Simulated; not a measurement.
`S=[CH][GeH3]` + `CC(=O)O` → `CC(=O)[O][GeH3]` + `C=S` at 700 K and 1 bar (ligand exchange at a Ge–C bond).

Gas-phase electronic energies from the program, PBE0-D4/def2-TZVP geometries. CBS: MP2 limit from def2 TZ/QZ plus the TZ coupled-cluster correction, frozen cores. This one scheme is used for every species. For Ge outer-core shells are correlated without core-valence functions, which leaves a few kJ/mol of doubt a bond. Scalar relativity is left out up to krypton. One conformer a species, not always the lowest.

```
          species  CCSD(T)/CBS energy (Eh)  H − E (kJ/mol)  S (J/(mol·K))
   `S=[CH][GeH3]`              -2514.29743           158.0          392.8
        `CC(=O)O`               -228.87529           215.3          365.4
`CC(=O)[O][GeH3]`              -2306.19992           276.8          469.6
            `C=S`               -436.98974            94.3          270.0
```

H − E and S are ideal-gas, rigid-rotor, harmonic terms from PBE0-D4/def2-TZVP, for one conformer and one mirror image of each species. 1 Eh = 2625.50 kJ/mol, R = 8.31446 J/(mol·K).

Q: By hand: ΔE, ΔH, ΔS and ΔG.

A: ΔE = (-2306.19992) + (-436.98974) − (-2514.29743) − (-228.87529) = -0.01694 Eh = -44.5 kJ/mol. Δ(H − E) = 276.8 + 94.3 − 158.0 − 215.3 = -2.2, so ΔH = -46.7 kJ/mol. ΔS = 469.6 + 270.0 − 392.8 − 365.4 = -18.6 J/(mol·K). ΔG = -46.7 − 700 × (-18.6)/1000 = -33.7 kJ/mol.

Q: By hand: the equilibrium constant, and the temperature at which ΔG would vanish if ΔH and ΔS stayed fixed.

A: log₁₀ K = −ΔG/(RT ln 10) = 2.5. ΔG = 0 at ΔH/ΔS = 2511 K, far beyond where these terms or the molecules hold.

ΔH outweighs TΔS. A doubt of 5 kJ/mol in ΔE shifts log₁₀ K by 0.4 here. Other conformers and mirror images would add mixing entropy, several J/(mol·K) or more a flexible species. These are equilibria of isolated gas molecules and say nothing of rates. Largest T1 diagnostic: 0.016 (customary marks: 0.02 for closed shells, 0.045 for open ones).

Wall-clock times of runs on species here (4 to 11 atoms): PBE0-D4/def2-TZVP relaxation (4 runs), 3.9 to 96 s each; PBE0-D4/def2-TZVP vibrational analysis (4 runs), 12 s to 3.2 min each. They ran on 2 to 4 threads of Arm Neoverse V1 (where recorded). Some hosts were shared, and the program was a development build.
